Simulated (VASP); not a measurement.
# Settings for Bi₂Te₃: change of the density on joining parts

Bi₂Te₃, R-3m (no. 166), 5 atoms in the cell. PBE, change of the density when parts are joined; PAW potentials Bi_d, Te (PBE set). VASP 6.6.1.

Wanted: electrons moved within 0.01 per cell; change half way within 0.002 e/Å³.

Parts: the Bi atoms and the rest.

The series start from Cutoff ENCUT (eV): 500; k mesh: 6 × 6 × 6; PREC: Accurate. Each series keeps the choices made before it, and each single choice may use up half of a tolerance. Times cover all steps of a run.

## Cutoff ENCUT (eV)

| Cutoff ENCUT (eV) | Electrons moved (per cell) | Change half way, largest deviation (e/Å³) | Time (s) |
|---|---|---|---|
| 300 | 1.067 | 0.0002 | 217 |
| 400 | 1.068 | 0.0001 | 410 |
| 500 | 1.068 | 0.0001 | 514 |
| 700 (reference) | 1.068 | 0.0000 | 1311 |

## k mesh

| k mesh | Electrons moved (per cell) | Change half way, largest deviation (e/Å³) |
|---|---|---|
| 3 × 3 × 3 | 1.112 | 0.0034 |
| 4 × 4 × 4 | 1.094 | 0.0004 |
| 6 × 6 × 6 | 1.067 | 0.0006 |
| 7 × 7 × 7 | 1.068 | 0.0001 |
| 10 × 10 × 10 (reference) | 1.068 | 0.0000 |

## PREC

| PREC | Electrons moved (per cell) | Change half way, largest deviation (e/Å³) | Time (s) |
|---|---|---|---|
| Accurate | 1.067 | 0.0000 | 217 |
| Normal | 1.067 | 0.0000 | 103 |
| Single | 1.069 | 0.0001 | 145 |

## Question

The rows run from the loosest to the tightest (no order: PREC). For each series: choose the loosest value from which every tighter one stays within half of the tolerance; where there is no order, keep the first row unless others stay within half of the tolerance and take at least 30 % less time, and then take the fastest.

## Answer

- Cutoff ENCUT (eV): 300
- k mesh: 6 × 6 × 6
- PREC: Normal

## All choices together

| Input | Electrons moved (per cell) | Change half way, largest deviation (e/Å³) | Time (s) |
|---|---|---|---|
| program defaults but ENCUT = 400, k points 0.5 per Å apart (naive) | 1.090 | 0.0004 | 139 |
| chosen settings | 1.067 | 0.0007 | 103 |
| reference settings throughout | 1.069 | 0.0000 | 2928 |

The tolerance is met.

Values of the reference run: Change half way: 0.06751, -0.02257, -0.0115 e/Å³.

## The input

INCAR.step1:
```
SYSTEM = Bi2Te3
PREC = Normal ; ENCUT = 300
EDIFF = 1E-6 ; ISMEAR = 0
SIGMA = 0.02 ; LASPH = .TRUE.
LREAL = .FALSE. ; ALGO = Normal
NELM = 120 ; LWAVE = .FALSE.
LCHARG = .TRUE. ; NBANDS = 32
KPAR = 4 ; GGA = PE
```

INCAR.step2, as INCAR.step1 but for:
```
- SIGMA = 0.02
- NBANDS = 32
+ SIGMA = 0.05
```

KPOINTS:
```
Automatic mesh
0
Gamma
  6 6 6
  0 0 0
```

POSCAR.step1:
```
Bi2Te3
1.0
    2.1930000000      1.2661291403     10.1656666667
   -2.1930000000      1.2661291403     10.1656666667
    0.0000000000     -2.5322582807     10.1656666667
Bi Te
2 3
Direct
    0.6000000000      0.6000000000      0.6000000000
    0.4000000000      0.4000000000      0.4000000000
    0.7905000000      0.7905000000      0.7905000000
    0.2095000000      0.2095000000      0.2095000000
    0.0000000000      0.0000000000      0.0000000000
```

POSCAR.step2:
```
Bi
1.0
    2.1930000000      1.2661291403     10.1656666667
   -2.1930000000      1.2661291403     10.1656666667
    0.0000000000     -2.5322582807     10.1656666667
Bi
2
Direct
    0.6000000000      0.6000000000      0.6000000000
    0.4000000000      0.4000000000      0.4000000000
```

POSCAR.step3:
```
Te
1.0
    2.1930000000      1.2661291403     10.1656666667
   -2.1930000000      1.2661291403     10.1656666667
    0.0000000000     -2.5322582807     10.1656666667
Te
3
Direct
    0.7905000000      0.7905000000      0.7905000000
    0.2095000000      0.2095000000      0.2095000000
    0.0000000000      0.0000000000      0.0000000000
```

Commands (each step's output is kept before the next begins):
```
cat potpaw_PBE.64/Bi_d/POTCAR potpaw_PBE.64/Te/POTCAR > POTCAR
cp INCAR.step1 INCAR
cp POSCAR.step1 POSCAR
mpirun -np 4 vasp_std > vasp.out
cat potpaw_PBE.64/Bi_d/POTCAR > POTCAR
rm WAVECAR CHGCAR CHG
cp INCAR.step2 INCAR
cp POSCAR.step2 POSCAR
mpirun -np 4 vasp_std > vasp.out
cat potpaw_PBE.64/Te/POTCAR > POTCAR
rm WAVECAR CHGCAR CHG
cp POSCAR.step3 POSCAR
mpirun -np 4 vasp_std > vasp.out
```

Limits: the parts are computed at the places that they have in the crystal, without relaxing.

The chosen input took VASP 6.6.1 103 s on 4 cores (Intel Xeon Platinum 8259CL @ 2.50GHz (Skylake/Cascade Lake)), a shared host.

## An input that fails: ENCUT = 300 for the parts alone (steps 2 and 3), whose density grids then differ from the whole's

It ends without the result that was asked for.

Changes against the starting input:
```
(steps 2 and 3)
- ENCUT = 500
+ ENCUT = 300
```
